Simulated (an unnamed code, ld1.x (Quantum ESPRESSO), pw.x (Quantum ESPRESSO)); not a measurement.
## From atom to crystal: PAW potential for O

| Property | Result |
| --- | --- |
| Element | O |
| Generator | ld1.x (Quantum ESPRESSO) 7.5 |
| Type | PAW |
| Functional | PBE |
| Relativity | scalar-relativistic |
| Frozen core | [He] |
| Valence charge | 6 |
| Reference configuration | 2s2 2p4 |
| Partial waves | 2s (bound): rcut 0.60, rcutus 0.70 bohr; 2s channel at -0.9 Ry: rcut 0.60, rcutus 0.70 bohr; 2p (bound): rcut 1.80, rcutus 2.00 bohr; 2p channel at -0.35 Ry: rcut 1.80, rcutus 2.00 bohr; 3d channel at 0.3 Ry: rcut 1.65, rcutus 1.78 bohr; 3d channel at 3.05 Ry: rcut 1.65, rcutus 1.78 bohr |
| Local potential | all-electron potential smoothed inside 1.30 bohr (lloc = -1) |
| Core correction | a·sin(br)/r model core, default radius (core density twice the valence density) |
| Augmentation charge | BESSEL, radius 0.55 bohr |

Atomic tests: cutoffs needed: 70 Ry and 90 Ry (the cutoffs (Ry, on a coarse ladder) from which the occupation-weighted sum of valence levels, in a spherical-Bessel basis at the reference potential, stays within 10 and 1 mRy of its value at 400 Ry); ghost test: no extra level below or beside the all-electron valence levels (s, p, d, f tested) (spherical-Bessel basis up to 400 Ry, 20 bohr box); configuration tests: test run stopped at test 4 of 7 (negative rho).

Crystal test: diamond O in pw.x 7.5, no spin, 10³ k-points, Fermi–Dirac smearing 0.01 Ry, cutoffs 110/880 Ry. The lattice is a test structure that the element need not adopt, and mesh and smearing are coarse. Spin polarisation is left out.

pw.x input:

```
&control
  calculation='scf', prefix='x', pseudo_dir='./', outdir='./tmp', tstress=.true., disk_io='none'
/
&system
  ibrav=0, nat=2, ntyp=1, ecutwfc=110, ecutrho=880, nbnd=14,
  occupations='smearing', smearing='fd', degauss=0.01
/
&electrons
  conv_thr=1e-09, mixing_beta=0.4, electron_maxstep=70
/
ATOMIC_SPECIES
O 1.0 O.UPF
CELL_PARAMETERS angstrom
  0.00000000 2.20199543 2.20199543
  2.20199543 0.00000000 2.20199543
  2.20199543 2.20199543 0.00000000
ATOMIC_POSITIONS crystal
O 0.0000 0.0000 0.0000
O 0.2500 0.2500 0.2500
K_POINTS automatic
10 10 10 0 0 0
```

```bash
pw.x < O.scf.in > O.scf.out
```

Question: How does the run end?

Answer: Failed: no self-consistency to 1e-9 Ry within 70 iterations. The largest radius (2.00 bohr) exceeds half the bond length (1.80 bohr), so the spheres overlap, which is one possible source of error among others. Atomic configuration tests: test run stopped at test 4 of 7 (negative rho). The log shows:

```
     number of electrons       =        12.00
     number of Kohn-Sham states=           14
     kinetic-energy cutoff     =     110.0000  Ry
     charge density cutoff     =     880.0000  Ry
     scf convergence threshold =      1.0E-09
     Exchange-correlation= SLA  PW   PBX  PBC
     number of k points=    47  Fermi-Dirac smearing, width (Ry)=  0.0100
     iteration #  1     ecut=   110.00 Ry     beta= 0.40
     total energy              =     -82.76789868 Ry
     estimated scf accuracy    <       0.00810471 Ry
     iteration #  2     ecut=   110.00 Ry     beta= 0.40
     total energy              =     -82.76994908 Ry
     estimated scf accuracy    <       0.00440762 Ry
     iteration #  3     ecut=   110.00 Ry     beta= 0.40
     total energy              =     -82.76180662 Ry
     estimated scf accuracy    <       0.00564008 Ry
     iteration #  4     ecut=   110.00 Ry     beta= 0.40
     total energy              =     -82.77027065 Ry
     estimated scf accuracy    <       0.02297323 Ry
     [... 62 iterations left out ...]
     iteration # 67     ecut=   110.00 Ry     beta= 0.40
     negative rho (up, down):  1.313E-02 0.000E+00
     total energy              =     -82.77330966 Ry
     estimated scf accuracy    <       0.00060887 Ry
     iteration # 68     ecut=   110.00 Ry     beta= 0.40
     negative rho (up, down):  1.071E-02 0.000E+00
     total energy              =     -82.77634501 Ry
     estimated scf accuracy    <       0.00112381 Ry
     iteration # 69     ecut=   110.00 Ry     beta= 0.40
     negative rho (up, down):  1.397E-02 0.000E+00
     total energy              =     -82.77659325 Ry
     estimated scf accuracy    <       0.00171575 Ry
     iteration # 70     ecut=   110.00 Ry     beta= 0.40
     negative rho (up, down):  1.389E-02 0.000E+00
     total energy              =     -82.77642184 Ry
     estimated scf accuracy    <       0.00287542 Ry
     convergence NOT achieved after  70 iterations: stopping
     Message from routine punch:
     Nothing written, as per user request (disk_io='none')
```
